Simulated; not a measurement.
# Fluorite BaF2, cell of 3 atoms

What do PBEsol, HSE06 and r²SCAN give for the perfect crystal in this cell, and at what cost?

Method: density functional theory, PAW datasets, plane waves.

## 1. The system as built

3 atoms (1 Ba, 2 F); a = 4.340 Å, b = 4.340 Å, c = 4.340 Å, α = 60.00°, β = 60.00°, γ = 60.00°.

Steps to follow: (2) PBEsol single point at a 7×7×7 mesh, on 7 threads of Arm Neoverse-V2; (3) HSE06 single point at a 7×7×7 mesh, on 7 threads of Arm Neoverse-V2; (4) r²SCAN single point at a 7×7×7 mesh, on 7 threads of Arm Neoverse-V2.

## 2. PBEsol single point

Input file in.yaml:

```yaml
crystal:
  lattice:
    - [0.000000, 3.068849, 3.068849]
    - [3.068849, 0.000000, 3.068849]
    - [3.068849, 3.068849, 0.000000]
  atoms:
    - { symbol: Ba, position: [0.000000, 0.000000, 0.000000] }
    - { symbol: F, position: [0.250000, 0.250000, 0.250000] }
    - { symbol: F, position: [0.750000, 0.750000, 0.750000] }
kpoints:
  mp_grid: { grid: [7, 7, 7] }
  band_path: { path: [VBM, CBM], npoints: 2 }
hamiltonian:
  xc: pbesol
scf:
  occupations: { method: fermi_dirac, width: 0.01 }
output:
  forces: true
  eigenvalues: true
  stress: true
  populations: true
```

Only the run's report was kept, not its log:

```tsv
item	value
plane waves	1139
k points	20
bands	16
electrons	24
SCF iterations	6
free energy (eV)	-7469.6194
E at zero smearing (eV)	-7469.6194
Fermi energy (eV)	6.717
largest force (eV/Å)	0.000 on atom 1
pressure (GPa)	-0.01
```

Wall time 0.9 s (7 threads of Arm Neoverse-V2, shared host); peak memory 0.49 GiB.

Top filled level 3.274 eV, lowest empty level 10.124 eV: 6.85 eV apart at a 7×7×7 mesh.

Between the zone's band edges, which the band path joins, the gap is 6.825 eV.

## 3. HSE06 on the same atoms

Changes to in.yaml since step 2:

```diff
@@ -13,3 +13,3 @@
 hamiltonian:
-  xc: pbesol
+  xc: hse06
 scf:
@@ -19,3 +19,2 @@
   eigenvalues: true
-  stress: true
   populations: true
```

The log of this run was not kept. Its report gave:

```tsv
item	value
plane waves	1139
k points	20
bands	16
electrons	24
SCF iterations	14
outer exchange loops	2
free energy (eV)	-7576.9441
E at zero smearing (eV)	-7576.9441
Fermi energy (eV)	6.327
largest force (eV/Å)	0.000 on atom 1
```

It took 5.8 min on 7 threads of Arm Neoverse-V2, shared host; peak memory 2.7 GiB.

Top filled level 1.850 eV, lowest empty level 10.766 eV: 8.92 eV apart at a 7×7×7 mesh.

Between the zone's band edges, which the band path joins, the gap is 8.890 eV.

## 4. r²SCAN single point

Changes to in.yaml since step 3:

```diff
@@ -13,3 +13,3 @@
 hamiltonian:
-  xc: hse06
+  xc: r2scan
 scf:
```

The log of this run was not kept. Its report gave:

```tsv
item	value
plane waves	1459
k points	20
bands	16
electrons	24
SCF iterations	6
free energy (eV)	-7590.7128
E at zero smearing (eV)	-7590.7128
Fermi energy (eV)	6.668
largest force (eV/Å)	0.000 on atom 1
```

Wall time 1.3 s (7 threads of Arm Neoverse-V2, shared host); peak memory 0.63 GiB.

At a 7×7×7 mesh the filled levels end at 2.874 eV and the empty ones begin at 10.426 eV, a spacing of 7.55 eV.

Between the zone's band edges, which the band path joins, the gap is 7.529 eV.

## 5. Results

| level | time | top filled to lowest empty (eV) | gap over the zone (eV) | energy (eV/atom) | pressure (GPa) |
| --- | --- | --- | --- | --- | --- |
| PBEsol | 0.9 s (7 CPU threads) | 6.85 | 6.83 | -2489.8731 | -0.01 |
| HSE06 | 5.8 min (7 CPU threads) | 8.92 | 8.89 | -2525.6480 | - |
| r²SCAN | 1.3 s (7 CPU threads) | 7.55 | 7.53 | -2530.2376 | - |

At the same k points, PBEsol gives a spacing 2.07 eV smaller and r²SCAN gives a spacing 1.36 eV smaller than the 8.92 eV of HSE06.
